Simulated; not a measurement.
## Forms of SnGe2: one energy to predict

Method: DFT PBE, scalar-relativistic, plane waves, PAW. All cells share a 420 eV cutoff and Γ-centred k meshes spaced at most about 0.3 Å⁻¹ (about 0.25 or finer for metals, 2π included). No spin polarisation.

These are static total energies at zero pressure. Rows are sorted by volume; energies count from the lowest form computed. Coordination counts Ge atoms around Sn (those within 1.25 times the shortest such distance or 1.15 times the sum of covalent radii, 1.27 where that leaves under three; the shortest distance is added where it exceeds 1.18 times the sum of covalent radii). The table shows 5 of 14 forms computed.

```csv
row,form,source,atoms,coordination,V (Å³/atom),gap on mesh (eV),ΔE (meV/atom)
1,"MoSi2 (C11b) type, I4/mmm",invented,3,Sn 10 from 3.2 Å,22.0,0,?
2,C2/m,invented,3,Sn 10 from 3.1 Å,22.2,0,189
3,R-3m,invented,3,Sn 8,22.3,0,154
4,P2_1/m,invented,6,Sn 4,22.4,0,153
5,P-3m1,invented,6,Sn 3,28.0,0,0
```

The cell of row 1:

Space group I4/mmm (No. 139). a = 3.462 Å, b = 3.462 Å, c = 11.020 Å, α = 90.00°, β = 90.00°, γ = 90.00°
```json
{"atom": "Sn", "site": "2b", "symmetry": "4/mmm", "x": "0.5000", "y": "0.5000", "z": "0.0000"}
{"atom": "Ge", "site": "4e", "symmetry": "4mm", "x": "0.5000", "y": "0.5000", "z": "0.3133"}
```

Problem. How far above the lowest form does the open row lie?

Solution. 197 meV/atom, which puts it above row 2, the highest in the table. Counting Ge atoms around Sn, row 1 has Sn 10 from 3.2 Å and the lowest form (row 5) has Sn 3.

An observed structure of this formula, if there is one, may be missing.

For metals, differences of a few meV/atom aren't resolved. The zero gap of P-3m1 may come from the functional, which often closes small gaps. Cells relaxed within their symmetry can be saddle points. Some structure types and database cells were kept out of the candidates from the start, so a known form may be missing.

The energies split the listed forms into one open structure and four dense ones, with the MoSi2-type cell at the costly end. Sn and Ge are both group 14 elements with four valence electrons, enough to fill the bonding states of a tetrahedral sp3 network. Ten Ge neighbours around Sn cannot all be held by two-electron bonds, so bonding in row 1 is more delocalised and the contacts are longer. The volume of P-3m1 suggests a diamond-like network, in which Sn would complete its three Ge contacts with a Sn neighbour.

The Sn–Ge count alone does not set the order: rows 3 and 4 are practically degenerate despite counts of 8 and 4. Their similar volumes suggest that dense packing overall, including the like-atom contacts, matters more. Compression should favour the denser forms, much as it drives both elements out of the diamond structure. The ranking does not show that any form is stable against separation into Sn and Ge, which mix poorly in the solid state.
